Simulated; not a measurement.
NaSbSe₂, ordered on the rocksalt lattice (R-3m) with 4 atoms a cell, relaxed with r2SCAN, was run under altered settings. All numbers are computed, without spin polarisation but where a row says otherwise.

```xyz
4
Lattice="2.0624 1.1907 7.0205 -2.0624 1.1907 7.0205 0.0000 -2.3815 7.0205" Properties=species:S:1:pos:R:3 pbc="T T T"
Na    2.0624    1.1907    7.0205
Sb    0.0000    0.0000   10.5307
Se    0.0000    0.0000    5.1568
Se    0.0000    0.0000   15.9046
```

The base run's other keys:
```yaml
kpoints:
  mp_grid: { grid: [4, 4, 4] }
hamiltonian:
  xc: hse06
scf:
  occupations: { method: fixed }
  n_extra_bands: 5
```

It takes 16 iterations with 2003 plane waves at 420 eV and 13 k points, and leaves a mean stress of -0.63 GPa. The gap over this mesh is 1.265 eV.

Outcomes, with energy and stress as changes against the base:

| setting | outcome | ΔF (meV/atom) | Δ mean stress (GPa) | gap on the mesh (eV) | iterations |
| --- | --- | --- | --- | --- | --- |
| PBE hybrid, exx coeff 1.0, omega 0.1 1/Å | converged | – | -4.2 | 4.338 | 26 |
| PBE hybrid, exx coeff 1.0, omega 0.5 1/Å | converged | – | -2.1 | 1.744 | 26 |
| scf.occupations: gaussian 0.001 | converged | 0.0 | 0.0 | 1.265 | 17 |
| hamiltonian.pseudopotentials: nc (cutoff then 1197 eV) | cut off | – | – | – | 6 |

A dash marks a value that wasn't obtained or can't be compared. «Cut off» means the job's short time limit, which needn't be the setting's fault. Stress is positive in compression.

- PBE hybrid, exx coeff 1.0, omega 0.1 1/Å. That is 100 % exact exchange, screened with ω = 0.1 1/Å, against HSE06's 25 % screened at 0.208 1/Å. The mean stress moves by -4.2 GPa and the gap on the mesh by +3.073 eV (to 4.338). Totals of different functionals aren't comparable. The program warns that on this mesh the truncation of the exchange isn't bounded, so part of the change can be an error of the mesh.
- PBE hybrid, exx coeff 1.0, omega 0.5 1/Å. That is 100 % exact exchange, screened with ω = 0.5 1/Å, against HSE06's 25 % screened at 0.208 1/Å. The mean stress moves by -2.1 GPa and the gap on the mesh by +0.479 eV (to 1.744). Totals of different functionals aren't comparable.
- hamiltonian.pseudopotentials: nc. It was cut off at its time limit, after 6 iterations (the base needs 16).

Within 1 meV an atom, 0.1 GPa and 0.005 eV of the base stay: scf.occupations: gaussian 0.001.

No spin-orbit coupling is included; it can move band edges with weight on the heavy atoms by tenths of an eV.

The program warns that its thresholds are loose for a hybrid's stress.

Run times: 5 timed runs behind this (inputs of 4 atoms; 1 unconverged or failed) lasted 46 s to 2.2 min of wall time each (median 64 s), on 4 threads (processor not recorded). Among them: HSE06 single point, 46 s. Launch command: `dft run input.yaml --threads 4 --pin off --max-ram 3686MiB --backend cpu --events-out ev --progress --plain --runs-dir out`. The program was a development build.
